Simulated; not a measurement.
# BC5: competing structures

Theory: DFT PBE, scalar-relativistic, plane waves, PAW. Settings: cutoff 420 eV, Γ-centred meshes spaced at most about 0.3 Å⁻¹, and about 0.25 Å⁻¹ or finer for metals (2π included), Gaussian smearing. No spin polarisation.

Formation energies are uncorrected and refer to the elements' standard structures at the same level.

These are static total energies at zero pressure. Only the structures computed here compete, so a lower one can exist. Weakly bound directions are ill-defined at this level, which has no dispersion term (Cmmm at 12.0 Å³/atom, Cmmm at 12.1 Å³/atom, Cmmm at 17.0 Å³/atom, P-62m at 9.5 Å³/atom, P-6m2 and others), and this can change margins and order among such cells. In Cmmm at 12.0 Å³/atom, Cmmm at 12.1 Å³/atom, Cmmm at 17.0 Å³/atom, P-62m at 9.5 Å³/atom, P-6m2 and others an odd number of electrons in the primitive cell allows no gap without spin; a larger cell or a magnetic state could open one. The reference form of C is held partly by dispersion forces, which this level lacks.

Invented guesses were relaxed alike, and ends that match in structure were merged. ΔE counts from the first row. Coordination counts C atoms around B (those within 1.25 times the shortest such distance or 1.15 times the sum of covalent radii, 1.27 where that leaves under three; the shortest distance is added where it exceeds 1.18 times the sum of covalent radii). The ends were matched against large subsets of the Crystallography Open Database and the Materials Project, so a missing match doesn't prove that a structure is unreported.

| # | reached from | type and space group | atoms | Å³/atom | coordination | ΔE (meV/atom) | gap on mesh (eV) | in databases |
| --- | --- | --- | --- | --- | --- | --- | --- | --- |
| 1 | random cell | Cmmm (No. 65) | 6 | 12.0 | B 4 | 0 | 0.00 | no match |
| 2 | random cell | Cmmm (No. 65) | 6 | 12.1 | B 2 | 114 | 0.00 | no match |
| 3 | random cell | Cmmm (No. 65) | 6 | 17.0 | B 2 | 162 | 0.00 | no match |
| 4 | random cell | P-62m (No. 189) | 6 | 9.5 | B 2 | 493 | 0.00 | no match |
| 5 | MgCd5 type (P-6m2) | P-6m2 (No. 187) | 6 | 9.9 | B 6 | 649 | 0.00 | no match |
| 6 | random cell | P4/mmm (No. 123) | 6 | 6.2 | B 8 from 1.9 Å | 1115 | 0.00 | no match |
| 7 | TbRh5 type (P6/mmm) | P6/mmm (No. 191) | 6 | 11.2 | B 6 | 1203 | 0.00 | no match |
| 8 | Mg5Ag type (P-62m) | P-62m (No. 189) | 6 | 11.1 | B 6 from 1.9 Å | 1851 | 0.00 | no match |
| 9 | TbCo5 type (P6/mmm) | P6/mmm (No. 191) | 6 | 6.9 | B 18 from 2.6 Å | 1884 | 0.00 | no match |
| 10 | random cell | F-43m (No. 216) | 6 | 8.4 | B 16 from 2.5 Å | 2409 | 0.00 | no match |
| 11 | ZrCu5 type (F-43m) | F-43m (No. 216) | 6 | 8.4 | B 16 from 2.4 Å | 2435 | 0.00 | no match |

The lowest: Space group Cmmm (No. 65), orthorhombic, a = 3.454 Å, b = 8.553 Å, c = 4.873 Å. B has 4 C at 1.65 Å; C on a site of symmetry m is surrounded by 1 C at 1.37 Å, 1 C at 1.55 Å and 1 B at 1.65 Å; around C on a site of symmetry mmm lie 4 C at 1.55 Å. Its energy over the elements is +1.49 eV/atom. A positive value: parting into the elements would lower its energy. An observed structure of this formula, if there is one, may be missing.

```xyz
6
Lattice="1.7271 -4.2766 0.0000 1.7271 4.2766 0.0000 0.0000 0.0000 4.8732" Properties=species:S:1:pos:R:3 pbc="T T T"
B     1.7271    0.0000    2.4366
C     2.7670    0.0000    1.1560
C     0.6872    0.0000    1.1560
C     2.7670    0.0000    3.7173
C     0.6872    0.0000    3.7173
C     1.7271    0.0000    0.0000
```

The second: Space group Cmmm (No. 65), orthorhombic, a = 3.971 Å, b = 4.372 Å, c = 8.357 Å. B has 2 C at 1.53 Å; around C on a site of symmetry m2m lie 1 C at 1.32 Å and 1 B at 1.53 Å; C on a site of symmetry 2mm has 2 C at 1.32 Å; C on a site of symmetry mmm has 2 C at 1.32 Å. Counting C atoms around B, the first has B 4 and the second has B 2. The first and the second both hold C–C chains. Cells relaxed within their symmetry can be saddle points. Some candidate types were left out of the draw beforehand, so a known form may be missing.
